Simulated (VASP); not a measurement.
# MgZn2O3 (I4/mmm) in VASP: relaxation of cell and atoms with PBE

Aim: the relaxation of cell and atoms of MgZn2O3 with PBE.

Everything below comes from runs of VASP 6.6.1. Logs are shortened: lines on timing, memory, paths and dates and some standing lists are left out, and cuts for length are marked.

## Step 1: Starting point

The structure is tetragonal, space group I4/mmm (No. 139). The conventional cell has a = 4.181 Å, b = 4.181 Å, c = 8.329 Å, α = 90.00°, β = 90.00°, γ = 90.00°. Mg (site symmetry 4/mmm) has 4 O at 2.09 Å as nearest neighbours. Zn (site symmetry -4m2) is surrounded by 2 O at 2.08 Å. O (site symmetry mmm) has 2 Zn at 2.08 Å and 2 Mg at 2.09 Å and 2 O at 2.09 Å as nearest neighbours. O (site symmetry 4/mmm) has 4 O at 2.09 Å as nearest neighbours.

The cell was built by a generator and needn't be a form met in nature.

## Step 2: Relaxation of cell and atoms, PBE

INCAR reads:

```
  PREC = Normal
  ENCUT = 520
  EDIFF = 1E-4
  ISMEAR = 0
  SIGMA = 0.15
  LREAL = False
  LASPH = True
  NELM = 60
  ALGO = Fast
  ISIF = 3
  LWAVE = False
  LCHARG = False
  GGA = PE
  IBRION = 2
  NSW = 24
  EDIFFG = -0.08
```

KPOINTS reads:

```
regular mesh
0
Gamma
  5 5 5
```

POSCAR reads:

```
MgZn2O3
1.0
   -2.0906526700      2.0906526700      4.1642837900
    2.0906526700     -2.0906526700      4.1642837900
    2.0906526700      2.0906526700     -4.1642837900
Mg Zn O
1 2 3
Direct
    0.0000000000      0.0000000000      0.0000000000
    0.7500000000      0.2500000000      0.5000000000
    0.2500000000      0.7500000000      0.5000000000
    0.5000000000      0.0000000000      0.5000000000
    0.0000000000      0.5000000000      0.5000000000
    0.5000000000      0.5000000000      0.0000000000
```

Potentials or basis: VASP PAW PBE potentials, release 64 (Mg, Zn, O).

On the command line:

```bash
> cat potpaw_PBE.64/Mg/POTCAR potpaw_PBE.64/Zn/POTCAR potpaw_PBE.64/O/POTCAR > POTCAR
> mpirun -np 1 vasp_std > vasp.out
```

OUTCAR:

```text
PREC = Normal
   ENCUT = 520
   EDIFF = 1E-4
   ISMEAR = 0
   LREAL = False
   LASPH = True
   NELM = 60
   ISIF = 3
   GGA = PE
   IBRION = 2
   NSW = 24
   EDIFFG = -0.08

 ion  position               nearest neighbor table
   1  0.000  0.000  0.000-   4 2.09   5 2.09   5 2.09   4 2.09   2 2.95   3 2.95   2 2.95   3 2.95
                             2 2.95   2 2.95   3 2.95   3 2.95
   2  0.750  0.250  0.500-   4 2.08   5 2.08   1 2.95   1 2.95   1 2.95   1 2.95   3 2.96   3 2.96
                             3 2.96   3 2.96
   3  0.250  0.750  0.500-   4 2.08   5 2.08   1 2.95   1 2.95   1 2.95   1 2.95   2 2.96   2 2.96
                             2 2.96   2 2.96
   4  0.500  0.000  0.500-   2 2.08   3 2.08   1 2.09   1 2.09
   5  0.000  0.500  0.500-   2 2.08   3 2.08   1 2.09   1 2.09
   6  0.500  0.500  0.000-

  LATTYP: Found a body centered tetragonal cell.
 ALAT       =     4.1813053400
 C/A-ratio  =     1.9918582602

  Lattice vectors:

 A1 = (  -2.0906526700,   2.0906526700,   4.1642837900)
 A2 = (   2.0906526700,  -2.0906526700,   4.1642837900)
 A3 = (   2.0906526700,   2.0906526700,  -4.1642837900)

Analysis of symmetry for initial positions (statically):
=====================================================================
 Subroutine PRICEL returns:
 Original cell was already a primitive cell.

 Routine SETGRP: Setting up the symmetry group for a
 body centered tetragonal supercell.

 Subroutine GETGRP returns: Found 16 space group operations
 (whereof 16 operations were pure point group operations)
 out of a pool of 16 trial point group operations.

The static configuration has the point symmetry D_4h.

Analysis of symmetry for dynamics (positions and initial velocities):
=====================================================================
 Subroutine PRICEL returns:
 Original cell was already a primitive cell.

 Routine SETGRP: Setting up the symmetry group for a
 body centered tetragonal supercell.

 Subroutine GETGRP returns: Found 16 space group operations
 (whereof 16 operations were pure point group operations)
 out of a pool of 16 trial point group operations.

The dynamic configuration has the point symmetry D_4h.

 Subroutine INISYM returns: Found 16 space group operations
 (whereof 16 operations are pure point group operations),
 and found     1 'primitive' translations

----------------------------------------------------------------------------------------

                                     Primitive cell

  volume of cell :      72.8055

  direct lattice vectors                    reciprocal lattice vectors
    -2.090652670  2.090652670  4.164283790     0.000000000  0.239159764  0.120068666
     2.090652670 -2.090652670  4.164283790     0.239159764  0.000000000  0.120068666
     2.090652670  2.090652670 -4.164283790     0.239159764  0.239159764  0.000000000

  length of vectors
     5.107143689  5.107143689  5.107143689     0.267607693  0.267607693  0.338222982

  position of ions in fractional coordinates (direct lattice)
     0.000000000  0.000000000  0.000000000
     0.750000000  0.250000000  0.500000000
     0.250000000  0.750000000  0.500000000
     0.500000000  0.000000000  0.500000000
     0.000000000  0.500000000  0.500000000
     0.500000000  0.500000000  0.000000000

  ion indices of the primitive-cell ions
   primitive index   ion index
                 1           1
                 2           2
                 3           3
                 4           4
                 5           5
                 6           6

----------------------------------------------------------------------------------------

 KPOINTS: regular mesh

Automatic generation of k-mesh.
 Grid dimensions read from file:
 generate k-points for:    5    5    5

 Generating k-lattice:

  Cartesian coordinates                     Fractional coordinates (reciprocal lattice)
     0.000000000  0.047831953  0.024013733     0.200000000  0.000000000  0.000000000
     0.047831953  0.000000000  0.024013733     0.000000000  0.200000000  0.000000000
     0.047831953  0.047831953  0.000000000     0.000000000  0.000000000  0.200000000

  Length of vectors
     0.053521539  0.053521539  0.067644596

  Shift w.r.t. Gamma in fractional coordinates (k-lattice)
     0.000000000  0.000000000  0.000000000

 Subroutine IBZKPT returns following result:
 ===========================================

 Found     18 irreducible k-points:

 Following reciprocal coordinates:
            Coordinates               Weight
  0.000000  0.000000  0.000000      1.000000
  0.200000  0.000000 -0.000000      8.000000
  0.400000  0.000000  0.000000      8.000000
  0.200000  0.200000 -0.000000      8.000000
  0.400000  0.200000 -0.000000     16.000000
 -0.400000  0.200000 -0.000000     16.000000
[... 10 lines left out ...]
 -0.400000  0.400000  0.400000      4.000000
 -0.400000 -0.400000  0.400000      2.000000
   k-points           NKPTS =     18   k-points in BZ     NKDIM =     18   number of bands    NBANDS=     26
   number of dos      NEDOS =    301   number of ions     NIONS =      6
   total plane-waves  NPLWV =  21952
   dimension x,y,z NGX =    28 NGY =   28 NGZ =   28
   dimension x,y,z NGXF=    56 NGYF=   56 NGZF=   56
   ions per type =               1   2   3
   NGX,Y,Z   is equivalent  to a cutoff of   9.11,  9.11,  9.11 a.u.
   NGXF,Y,Z  is equivalent  to a cutoff of  18.23, 18.23, 18.23 a.u.
 SYSTEM =  unknown system
   PREC   = normal    normal or accurate (medium, high low for compatibility)
   ISTART =      0    job   : 0-new  1-cont  2-samecut
   ICHARG =      2    charge: 1-file 2-atom 10-const
   ISPIN  =      1    spin polarized calculation?
   LNONCOLLINEAR =      F non collinear calculations
   LSORBIT =      F    spin-orbit coupling
   LASPH  =      T    aspherical Exc in radial PAW
   ENCUT  =  520.0 eV  38.22 Ry    6.18 a.u.   9.50  9.50  9.50*2*pi/ulx,y,z
   NELM   =     60;   NELMIN=  2; NELMDL= -5     # of ELM steps
   EDIFF  = 0.1E-03   stopping-criterion for ELM
   LREAL  =      F    real-space projection
   EDIFFG = -.8E-01   stopping-criterion for IOM
   NSW    =     24    number of steps for IOM
   IBRION =      2    ionic relax: 0-MD 1-quasi-New 2-CG
   NFREE  =      1    steps in history (QN), initial steepest desc. (CG)
   ISIF   =      3    stress and relaxation
   ISYM   =      2    0-nonsym 1-usesym 2-fastsym
   POTIM  = 0.5000    time-step for ionic-motion
   TEBEG  =    0.0;   TEEND  =   0.0 temperature during run
   PSTRESS=    0.0 pullay stress
   NELECT =      44.0000    total number of electrons
   NUPDOWN=      -1.0000    fix difference up-down
   EMIN   =  10.00;   EMAX   =-10.00  energy-range for DOS
   EFERMI =   0.00;   METHOD = LEGACY
   ISMEAR =     0;   SIGMA  =   0.15  broadening in eV -4-tet -1-fermi 0-gaus
   EFERMI_NEDOS =   21; number of points for ismear=-14 and -15
   IALGO  =     68    algorithm
   IMIX   =      4    mixing-type and parameters
     AMIX     =   0.40;   BMIX     =  1.00
     AMIX_MAG =   1.60;   BMIX_MAG =  1.00
  volume/ion in A,a.u.               =      12.13        81.89
  Fermi-wavevector in a.u.,A,eV,Ry     =   1.384111  2.615591 26.065555  1.915764
  Thomas-Fermi vector in A             =   2.508646
   LORBIT       =      0    0 simple, 1 ext, 2 COOP (PROOUT), +10 PAW based schemes
   GGA     = PE    functional components
   LHFCALC =     F    Hartree Fock is set to
   AEXX    =    0.0000 exact exchange contribution
   IVDW    =     0    specifies the selected vdW correction
   LEPSILON=     F    determine dielectric tensor
   LRPA    =     F    only Hartree local field effects (RPA)
 conjugate gradient relaxation of ions
 non-spin polarized calculation
 RMM-DIIS sequential band-by-band and
 Gauss-broadening in eV      SIGMA  =   0.15
  energy-cutoff  :      520.00
  volume of cell :       72.81
 maximum number of plane-waves:      1979
   NGX = 19   NGY = 19   NGZ = 19

--------------------------------------- Ionic step        1  -------------------------------------------

 number of electron      44.0000017 magnetization

 Free energy of the ion-electron system (eV)
  ---------------------------------------------------
  ext. energy  EPLUGINS =         0.00000000
  ---------------------------------------------------
  free energy    TOTEN  =       -20.75142735 eV

  energy without entropy =      -20.73187202  energy(sigma->0) =      -20.74164968

------------------------ aborting loop because EDIFF is reached ----------------------------------------

  FORCE on cell =-STRESS in cart. coord.  units (eV):
  Direction    XX          YY          ZZ          XY          YZ          ZX
  --------------------------------------------------------------------------------------
  -------------------------------------------------------------------------------------
  Total       -0.4167608     -0.4167608      3.0194104      0.0000000     -0.0000000      0.0000000
  in kB       -9.1713529     -9.1713529     66.4459701      0.0000000     -0.0000000      0.0000000
  external PRESSURE =      16.0344214 kB  Pullay stress =       0.0000000 kB
[... 185 lines left out ...]
  energy  without entropy=      -20.7799921710  energy(sigma->0) =      -20.78939148

--------------------------------------- Ionic step        6  -------------------------------------------

 number of electron      44.0000095 magnetization

 Free energy of the ion-electron system (eV)
  ---------------------------------------------------
  ext. energy  EPLUGINS =         0.00000000
  ---------------------------------------------------
  free energy    TOTEN  =       -20.80465324 eV

  energy without entropy =      -20.78495672  energy(sigma->0) =      -20.79480498

 E-fermi :   2.8487     XC(G=0): -10.7843

 val. band max:        2.8438385619   @ k =  -0.2000   0.4000   0.2000
 cond. band min:       2.8745048083   @ k =   0.4000   0.0000   0.0000
 fundamental gap:      0.0306662465
 Fermi energy:         2.8486710643

 k-point     1 :       0.0000    0.0000    0.0000
  band No.  band energies     occupation
      1     -17.0237      2.00000
      2     -15.1014      2.00000
      3     -12.7660      2.00000
      4      -4.6083      2.00000
      5      -4.6083      2.00000
      6      -4.5983      2.00000
[... 544 lines left out ...]
  FREE ENERGIE OF THE ION-ELECTRON SYSTEM (eV)
  ---------------------------------------------------
  free  energy   TOTEN  =       -20.8046532374 eV

  energy  without entropy=      -20.7849567244  energy(sigma->0) =      -20.79480498

 reached required accuracy - stopping structural energy minimisation
```

Wall time 55 s (1 thread of AMD EPYC 9R45 (Zen 5), shared host); peak memory 0.15 GiB.

What came out:

```yaml
Free_energy: -20.8047 eV
Relaxed_volume: 12.25 Å³/atom
Relaxed_cell: a = 5.204 Å, b = 5.204 Å, c = 5.204 Å, α = 133.23°, β = 133.23°, γ = 68.30°
Space_group_after_relaxing_to_0.05_Å: I4/mmm (No. 139)
Energy_gained_by_relaxing: 8.9 meV/atom
Ionic_steps: 6
Pressure_after_relaxing: -0.2 GPa
Band_gap_on_the_k_mesh: none (metal or under the smearing width)
```

Stress tensor (GPa, compression positive):
```
-0.11  0.00  0.00
 0.00 -0.11  0.00
 0.00  0.00 -0.36
```

The path:
| step | energy change (eV) | largest force (eV/Å) | pressure (GPa) | volume (Å³) |
| --- | --- | --- | --- | --- |
| 1 | 0.0000 | 0.0000 | 1.60 | 72.81 |
| 2 | -0.0446 | 0.0000 | -1.18 | 74.07 |
| 3 | -0.0470 | 0.0000 | -1.13 | 74.35 |
| 4 | -0.0449 | 0.0000 | -1.81 | 74.89 |
| 5 | -0.0474 | 0.0000 | -1.34 | 74.49 |
| 6 | -0.0532 | 0.0000 | -0.19 | 73.50 |

Final structure:
```cif
data_structure
_symmetry_space_group_name_H-M 'P 1'
_symmetry_Int_Tables_number 1
_cell_length_a 5.2040
_cell_length_b 5.2040
_cell_length_c 5.2040
_cell_angle_alpha 133.228
_cell_angle_beta 133.228
_cell_angle_gamma 68.297
_cell_volume 73.50
loop_
_atom_site_label
_atom_site_type_symbol
_atom_site_fract_x
_atom_site_fract_y
_atom_site_fract_z
_atom_site_occupancy
Mg1 Mg 0.00000 0.00000 0.00000 1
Zn1 Zn 0.75000 0.25000 0.50000 1
Zn2 Zn 0.25000 0.75000 0.50000 1
O1 O 0.50000 0.00000 0.50000 1
O2 O 0.00000 0.50000 0.50000 1
O3 O 0.50000 0.50000 0.00000 1
```

Caveat: the k mesh is coarse (spacing up to 0.43 Å⁻¹), so the values aren't converged; the relaxation stopped at a loose force limit of 0.08 eV/Å, so its end isn't a converged minimum.
